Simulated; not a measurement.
Crystal: ZnP.

```
Zn P
1.0
     3.41939    0.00000    0.00000
     0.00000    3.41939    0.00000
     0.00000    0.00000    3.41939
Zn P
1 1
Direct
  0.00000 0.00000 0.00000
  0.50000 0.50000 0.50000
```

The cell was built by a generator and needn't be a form met in nature.

Base run:

* Program: an electronic-structure code
* Functional: PBE
* Potentials or basis: built-in PAW
* Cutoff: 420 eV (not typed: the program's choice for these potentials)
* k mesh: 8 × 8 × 8
* Occupations: fermi-dirac, width 0.05 eV
* Spin: no spin polarisation

Its results: band gap on the k mesh none (metal or under the smearing width); pressure -11.8 GPa.

Task: The run is repeated on the same cell with these changes: functional from PBE to revPBE. What comes out?

Result: Band gap on the k mesh none (metal or under the smearing width); pressure -10.6 GPa.

revPBE binds less tightly than PBE, so the same cell stands under more pressure.

Caveats: the PAW data sets come from PBE, with cores solved anew for the run's functional, which leaves a small shift of forces and pressure (some runs).

Wall-clock times with 2 atoms in the input: PBE band structure, 1.2 s; revPBE band structure, 1.6 s. They ran on 2 threads of Arm Neoverse V2. Each time covers all that its run computed. The hosts were shared, so the times are rough. The program was a development build.
